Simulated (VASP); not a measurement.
The system is ZrReF.

```
CELL_PARAMETERS angstrom
3.53016 0.00000 0.00000
-1.76508 3.05721 0.00000
0.00000 0.00000 3.87739
ATOMIC_POSITIONS crystal
Zr 0.66667 0.33333 0.50000
Re 0.00000 0.00000 0.00000
F 0.33333 0.66667 0.00000
```

The cell was built by a generator and needn't be a form met in nature.

| Item | Value |
| --- | --- |
| Program | VASP 6.6.1 |
| Task | relaxation of cell and atoms |
| Functional | PBE |
| Potentials or basis | VASP PAW PBE potentials, release 64 (Zr_sv, Re, F) |
| Cutoff | 600 eV |
| k mesh | 9 × 9 × 7 |
| Occupations | gaussian, width 0.05 eV |
| Spin | no spin polarisation |

At the start: pressure 36.8 GPa; volume 13.95 Å³/atom.

Question: Where does the relaxation end?

Answer: Over 21 steps the energy falls by 787.4 meV/atom and the volume is 15.50 Å³/atom (+11.1 %); space group P-6m2 (No. 187, to 0.05 Å).

The path:
```
step  energy change (eV)  largest force (eV/Å)  pressure (GPa)  volume (Å³)
   1              0.0000                0.0000           36.85        41.85
   2              0.2390                0.0000          -21.51        64.35
   3             -0.8745                0.0000           -2.60        50.88
   4             -0.8766                0.0000           -1.58        50.50
   5             -0.8767                0.0000           -1.09        50.32
   6             -1.0377                0.0000           -1.48        50.10
   7             -1.6834                0.0000           -2.87        48.78
   8             -2.0694                0.0000           16.56        42.89
   9             -2.0848                0.0000            0.41        46.88
  10             -2.3226                0.0000            5.30        45.08
  11             -2.2762                0.0000            9.85        44.04
  12             -2.2960                0.0000            3.39        45.55
  13             -2.3090                0.0000            5.36        45.03
  14             -2.3355                0.0000            2.64        45.67
  15             -2.3439                0.0000            1.15        46.11
  16             -2.3515                0.0000           -1.74        46.97
  17             -2.3579                0.0000           -1.14        46.81
  18             -2.3546                0.0000            0.75        46.28
  19             -2.3621                0.0000           -0.38        46.60
  20             -2.3621                0.0000           -0.36        46.59
  21             -2.3622                0.0000           -0.03        46.50
```

Final structure:
```cif
data_structure
_symmetry_space_group_name_H-M 'P 1'
_symmetry_Int_Tables_number 1
_cell_length_a 4.4213
_cell_length_b 4.4213
_cell_length_c 2.7465
_cell_angle_alpha 90.000
_cell_angle_beta 90.000
_cell_angle_gamma 120.000
_cell_volume 46.50
loop_
_atom_site_label
_atom_site_type_symbol
_atom_site_fract_x
_atom_site_fract_y
_atom_site_fract_z
_atom_site_occupancy
Zr1 Zr 0.66667 0.33333 0.50000 1
Re1 Re 0.00000 0.00000 0.00000 1
F1 F 0.33333 0.66667 0.00000 1
```

Run time: the PBE cell relaxation behind this (3 atoms in its input) needed 8.1 min on one MPI rank of Intel Xeon 6975P-C (Granite Rapids). The command was `mpirun -np 1 vasp_std > vasp.out`. The host was shared with other jobs, which can slow a run.
